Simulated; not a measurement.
# Levels of theory for In3P2N (ordering on zincblende)

All numbers come from an electronic-structure code. All values are calculated for a non-magnetic cell, which may be hypothetical.

The cell is In3P2N as one 6-atom ordering (I-4m2) on the zincblende lattice; cell and atoms were relaxed with r2SCAN. It is tetragonal, I-4m2 (No. 119); conventional cell a = 3.979 Å, c = 16.624 Å, 21.93 Å³ an atom. N is surrounded by 4 In at 2.26 Å; In is surrounded by 2 N at 2.26 Å and 2 P at 2.52 Å; P is surrounded by 4 In at 2.52 Å; In is surrounded by 4 P at 2.52 Å.

On this one geometry the levels give:
```tsv
level	k mesh	gap (eV)	kind	edges	least direct gap (eV)
PBE	10×10×10	none (overlap 0.01)	–	–	–
PBE+SOC	10×10×10	0.02	indirect	Γ–M (0.20) → Γ–M (0.10)	0.03
r2SCAN	10×10×10	0	–	–	–
HSE06	6×6×6	0.27	direct	Γ	0.27
```
All runs use a smearing of 0.02 eV.
Wave cutoffs: 420 eV, 500 eV (r2SCAN).
Points off the special ones are mesh points or PBE's searched band edges, reused at the other levels.

With HSE06 the gap is 0.27 eV and direct, at Γ. The PBE+SOC gap is indirect, 0.02 eV (Γ–M (0.20 of the way from Γ) to Γ–M (0.10 of the way from Γ)), below the direct gap of 0.03 eV at Γ–M (0.10 of the way from Γ). (With 0.02 eV of smearing so small a gap leaves both edges partly filled, and it could close between the points sampled.) Least and direct gap differ so little that the kind isn't settled. With so small a gap spin-orbit coupling can invert the bands, which the size of the gap doesn't show: the edges may have crossed and parted again.

Direct and least gap lie within 0.04 eV at some levels, so the kind of gap isn't settled.

Only the levels marked +SOC include spin-orbit coupling.

Cost: 6 timed runs behind this (inputs of 6 atoms) needed 18 s to 7.5 min of wall time each (median 52 s), on 4 threads of Arm Neoverse V2. For example: PBE band structure, 18 s; r2SCAN single point, 28 s; r2SCAN relaxation, 52 s; PBE relaxation, 53 s; HSE06 single point, 7.5 min. The times give a sense of scale, and aren't a controlled comparison. The hosts were shared, so the times are rough. The program was a development build.
